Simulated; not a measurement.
**Si started in the widest void in β-Si3N4, 43 atoms, charge −1 (first site at 0.068, 0.075, 0.448 in fractions of the cell)**

All numbers come from an electronic-structure code (PAW, plane waves, no spin–orbit coupling) at the single k point (¼, ¼, ¼) without its symmetry partners. The atoms were relaxed with PBEsol in a fixed cell; other functionals are single points on those atoms unless said otherwise. The valence top and gap of the host come from its small cell on a dense mesh, with the band extrema sought between the mesh points, lined up by the mean potential, PBEsol gap 4.19 eV, HSE06 gap 5.76 eV. The charge correction uses an assumed dielectric constant of 8.

Cell: a = 7.625 Å, b = 7.625 Å, c = 8.731 Å, α = 90.00°, β = 90.00°, γ = 120.00°.

Nearest atoms after relaxation, from the placed atom (for vacancies from the middle of the vacant sites): N at 2.13 Å, Si at 2.30 Å, N at 2.64 Å, Si at 2.73 Å, N at 2.78 Å, Si at 2.79 Å, Si at 2.79 Å, N at 2.85 Å.

Chemical potentials μ are those of reference phases of the elements at zero temperature by the same functional (the usual solids, diamond for C, grey Sn, and the molecules H2, N2, O2, F2, Cl2, Br2 and S8).

```
functional  E(defect) − E(host) − Σ nμ + q·E_VBM (eV)  monopole (eV)  alignment (eV)  formation energy at E_F = VBM (eV)  moment (μB)                         wall time, shared host
    PBEsol                                       9.49           0.33           -0.42                                9.40          1.0  45 s on 7 threads of Neoverse-V2 (relaxation)
     HSE06                                      11.20           0.33           -0.40                               11.13          1.0               89 s on 7 threads of Neoverse-V2
```

HSE06 one-electron levels near the gap (the ten most localised at most), from the host's valence top, not corrected for the charge's images:

```tsv
level (eV)	spin	filling	atoms sharing it	element of the atom with most weight
0.21	up	1.00	7.6	Si
0.54	down	1.00	6.7	Si
2.74	up	1.00	3.5	Si
2.88	up	1.00	5.2	Si
2.99	down	1.00	5.3	Si
4.75	down	0.00	4.4	Si
5.95	up	0.00	13.2	spread
6.05	down	0.00	16.1	spread
```

All elements are taken at their own reference at once; growth conditions shift these energies, within the limits that competing phases set.

One k point and a cell of this size can leave errors of several tenths of an eV in such numbers.
